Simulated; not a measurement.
Gas-phase electronic energies from the program, PBE0-D4/def2-TZVP geometries. CBS: MP2 limit from def2 TZ/QZ plus the TZ coupled-cluster correction, frozen cores. DFT in def2-TZVPP. For Se outer-core shells are correlated without core-valence functions, which leaves a few kJ/mol of doubt a bond. Scalar relativity is left out up to krypton. Each species was taken in one conformer, which may not be the lowest.

Reaction (formal exchange of groups at a Zn–Se bond): `[CH3][Zn][Se]C(F)(F)F` + `CCC=O` → `[CH3][Zn][CH2]C=O` + `C[Se]C(F)(F)F`

| level | ΔE (kJ/mol) |
| --- | --- |
| PBE | 96.7 |
| HF/CBS(def2) | 134.2 |

Problem. What does CCSD(T)/CBS give? (An estimate is asked.)

Solution. The calculation gave: +111.9 kJ/mol. The listed levels differ from it by -15.2, 22.3 kJ/mol.

Largest T1 diagnostic among the species: 0.015.

From PBE to PBE0 (25 % exact exchange), in def2-TZVPP and without D4, ΔE moves by +10.0 kJ/mol. In def2-TZVPP, CCSD(T) changes the Hartree–Fock value by −29.9 kJ/mol (the triples alone add −4.7 kJ/mol) and MP2 by −34.2 kJ/mol.

CCSD(T)/CBS has its own doubt, a few kJ/mol and more with outer-core shells, so smaller differences from it don't rank the levels.

Wall-clock times of runs on species here: CCSD(T)/def2-TZVPP single point (2 runs), 33 s to 5.6 min each. They ran on 4 threads of Arm Neoverse V2. Shared hosts; development build.
